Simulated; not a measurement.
Input and output of a single-point calculation on a 12-atom cell of ZrSn3O8 built on the cubic fluorite structure (relaxed group Cmmm) (a PAW code, PBE0). The cell was relaxed beforehand with r2SCAN.

The input:
```yaml
crystal:
  lattice:
    - [3.6304667185, -5.0772064117, 0.0]
    - [3.6304667185, 5.0772064117, 0.0]
    - [0.0, 0.0, 3.5502181843]
  atoms:
    - { symbol: Zr, position: [0.0, 0.0, 0.0] }
    - { symbol: O, position: [0.3746876954, 0.6253123046, 0.5] }
    - { symbol: O, position: [0.1264206722, 0.8735793278, 0.5] }
    - { symbol: Sn, position: [0.5, 0.0, 0.5] }
    - { symbol: O, position: [0.873703335, 0.6236569348, 0.0] }
    - { symbol: O, position: [0.6236569348, 0.873703335, 0.0] }
    - { symbol: Sn, position: [0.0, 0.5, 0.5] }
    - { symbol: O, position: [0.3763430652, 0.126296665, 0.0] }
    - { symbol: O, position: [0.126296665, 0.3763430652, 0.0] }
    - { symbol: Sn, position: [0.5, 0.5, 0.0] }
    - { symbol: O, position: [0.8735793278, 0.1264206722, 0.5] }
    - { symbol: O, position: [0.6253123046, 0.3746876954, 0.5] }
kpoints:
  mp_grid: { grid: [4, 4, 4] }
  band_path:
    path:
      - [0.0, 0.0, 0.0]
      - [-0.5, 0.5, 0.0]
      - [-0.3778248491, 0.6221751509, 0.0]
      - [0.3778248491, 0.3778248491, 0.0]
      - [0.0, 0.0, 0.5]
      - [0.3778248491, 0.3778248491, 0.5]
      - [-0.3778248491, 0.6221751509, 0.5]
      - [-0.5, 0.5, 0.5]
      - [0.0, 0.5, 0.0]
      - [-0.010417, 0.010417, -0.5]
    npoints: 1
hamiltonian:
  xc: pbe0
scf:
  occupations: { method: fixed }
  n_extra_bands: 7
output:
  forces: true
  stress: true
  eigenvalues: true
```

Wall time 120 s on 1 × NVIDIA H100 80GB HBM3 with 2 threads of AMD EPYC 7R13 Processor (Zen 3), with other jobs on the host, load about 0.7 per core; peak host memory 3.7 GiB.

Output, abridged:
```
scf.n_extra_bands = 7 over 51 filled bands (N_el = 102.0): the run solves 58 bands
Functional definition: PBE0
Crystal: 12 atoms, lattice volume = 130.880 Å³
Basis set: ecut = 420 eV, 2531 PW (Γ)
Symmetry: 8 space group operations
Space group: Cmmm (ITA 65)
k-points: 21 of 64
[warm-up without exact exchange]
SCF iter   1: HF=-26798.175023 eV  Δρ=6.63e-3  dr2=5.28e-2
SCF iter   2: HF=-26798.180261 eV  Δρ=5.07e-3  dr2=2.84e-2
SCF iter   3: HF=-26798.173581 eV  Δρ=1.52e-3  dr2=9.78e-4
SCF iter   4: HF=-26798.174349 eV  Δρ=1.01e-3  dr2=1.34e-3
SCF iter   5: HF=-26798.174182 eV  Δρ=2.48e-4  dr2=6.63e-5
SCF 1 stopped early in 5 iterations: F = -26798.174152 eV  dr2 = 6.63e-5
[exact exchange on]
Exchange kernel: α = 0.2500, full range, Wigner–Seitz truncation, v(0) = 13765.3938 eV·Å³, q-mesh 4×4×4
SCF iter   1: HF=-26809.578780 eV  Δρ=1.21e-2  dr2=2.14e-1
preconditioner: auto → none  [insulator: Δε(μ)=3.155 eV  ℏωp=32.5 eV]
SCF iter   2: HF=-26809.515097 eV  Δρ=7.28e-3  dr2=4.03e-2
SCF iter   3: HF=-26809.582173 eV  Δρ=4.04e-3  dr2=1.72e-2
SCF iter   4: HF=-26809.576763 eV  Δρ=1.13e-3  dr2=1.62e-3
SCF iter   5: HF=-26809.580248 eV  Δρ=9.87e-4  dr2=1.33e-3
SCF iter   6: HF=-26809.579839 eV  Δρ=1.30e-4  dr2=2.93e-5
SCF 2 stopped early in 6 iterations: F = -26809.579820 eV  dr2 = 2.93e-5
hybrid outer 1: dexx = +8.714e-2 eV, tail = 3.75e-4 eV
SCF iter   1: HF=-26809.577930 eV  Δρ=6.75e-5  dr2=4.30e-6
SCF iter   2: HF=-26809.577950 eV  Δρ=4.53e-5  dr2=1.23e-6
SCF iter   3: HF=-26809.577949 eV  Δρ=1.72e-5  dr2=2.42e-7
SCF iter   4: HF=-26809.577950 eV  Δρ=1.42e-5  dr2=2.41e-7
SCF iter   5: HF=-26809.577950 eV  Δρ=1.16e-5  dr2=1.82e-7
SCF iter   6: HF=-26809.577950 eV  Δρ=3.55e-6  dr2=2.25e-8
SCF iter   7: HF=-26809.577950 eV  Δρ=5.52e-7  dr2=1.62e-9
SCF 3 converged in 7 iterations: F = -26809.577950 eV  dr2 = 1.62e-9
hybrid outer 2: dexx = +8.333e-6 eV, tail = 1.65e-7 eV, Δε = 3.03e-3 eV, ΔF = 5.94e-3 eV/Å
SCF iter   1: HF=-26809.577948 eV  Δρ=3.28e-6  dr2=1.50e-8
SCF iter   2: HF=-26809.577948 eV  Δρ=6.96e-7  dr2=1.29e-9
SCF 4 converged in 2 iterations: F = -26809.577948 eV  dr2 = 1.29e-9
hybrid outer 3: dexx = +7.070e-9 eV, tail = 3.02e-9 eV, Δε = 8.84e-5 eV, ΔF = 3.40e-5 eV/Å
NSCF: frozen V_eff on 10 k-points
hybrid SCF converged: 3 outer / 15 inner (+5 warm-up)
Free energy (F): -26809.577948 eV
Fermi energy:    10.428348 eV
--- Per-component energies (eV) ---
  E_band       = -333.456726
  E_kinetic    = 2320.835933
  E_local      = -4717.594814
  E_nonlocal   = 360.322286
  E_hartree    = 2337.070111
  E_xc         = -1454.451063
  E_vxc        = -948.675014
  E_exx        = -341.073679
  E_paw        = -16778.319577
  E_vpaw       = -1340.358083
  E_ewald      = -8536.619277
  E_core_change = 0.232525
--- Forces (eV/Å), atoms counted from 1 ---
  atom   1  Zr      0.00000      0.00000      0.00000
  atom   2  O       0.00000    -0.02988      0.00000
  atom   3  O       0.00000      0.03349      0.00000
  atom   4  Sn      0.00000      0.00000      0.00000
  atom   5  O       0.01621    -0.00721      0.00000
  atom   6  O       0.01621      0.00721      0.00000
  atom   7  Sn      0.00000      0.00000      0.00000
  atom   8  O     -0.01621    -0.00721      0.00000
  atom   9  O     -0.01621      0.00721      0.00000
  atom  10  Sn      0.00000      0.00000      0.00000
  atom  11  O       0.00000    -0.03349      0.00000
  atom  12  O       0.00000      0.02988      0.00000
--- Stress (GPa, compression-positive) ---
       -2.677657       0.000000       0.000000
        0.000000      -2.744639       0.000000
        0.000000       0.000000      -2.813167
  P = ⅓ Tr σ = -2.7452 GPa (-27.452 kbar)
```

bands.tsv, columns around the gap (it counts bands from 0):
```tsv
# k_distance	band_46	band_47	band_48	band_49	band_50	band_51	band_52	band_53	band_54
# fermi_ev = 10.428348
# [0, 0, 0] at k_distance = 0.000000
# [-0.5, 0.5, 0] at k_distance = 0.618764
# [-0.3778248491, 0.6221751509, 0] at k_distance = 0.830210
# [0.3778248491, 0.3778248491, 0] at k_distance = 1.590887
# [0, 0, 0.5] at k_distance = 2.691173
# [0.3778248491, 0.3778248491, 0.5] at k_distance = 3.345068
# [-0.3778248491, 0.6221751509, 0.5] at k_distance = 4.105745
# [-0.5, 0.5, 0.5] at k_distance = 4.317192
# [0, 0.5, 0] at k_distance = 5.349650
# [-0.010417, 0.010417, -0.5] at k_distance = 6.378320
# levels_relative_to = fermi_ev
0.000	-1.159	-1.090	-0.439	-0.419	-0.148	3.133	5.119	6.669	7.345
0.619	-1.025	-0.637	-0.589	-0.580	-0.441	5.064	5.320	6.418	6.795
0.830	-1.102	-1.001	-0.855	-0.806	-0.330	5.109	5.664	6.471	6.693
1.591	-1.102	-1.001	-0.855	-0.806	-0.330	5.109	5.664	6.471	6.693
2.691	-0.741	-0.409	-0.357	-0.355	0.000	6.159	6.249	6.867	6.982
3.345	-0.612	-0.535	-0.439	-0.337	-0.270	4.220	5.966	7.342	7.389
4.106	-0.612	-0.535	-0.439	-0.337	-0.270	4.220	5.966	7.342	7.389
4.317	-0.554	-0.434	-0.211	-0.157	-0.146	4.011	5.785	7.408	7.610
5.350	-1.466	-1.160	-1.104	-0.883	-0.795	5.240	5.555	6.582	6.703
6.378	-0.742	-0.410	-0.357	-0.355	0.000	6.152	6.249	6.868	6.988
```
In order the rows are Γ, Y, C₀, Σ₀, Z, A₀, E₀, T, S, Z–T (0.02).

PBE0 gives an indirect gap of 3.13 eV, from Z to Γ; the least direct gap is 3.28 eV at Γ. The gap is the least over the mesh and the extra points. With the atoms held, the mean pressure is -2.7 GPa (compression positive). (The program warns that its thresholds are loose for a hybrid's stress.) The largest force is 0.03 eV/Å.

(Calculated; spin-unpolarised; the phase may be known or hypothetical.)

No spin-orbit coupling is included; it can move band edges with weight on the heavy atoms by tenths of an eV.

The meshes of the hybrids are coarse, so their gaps aren't converged to the digits shown.
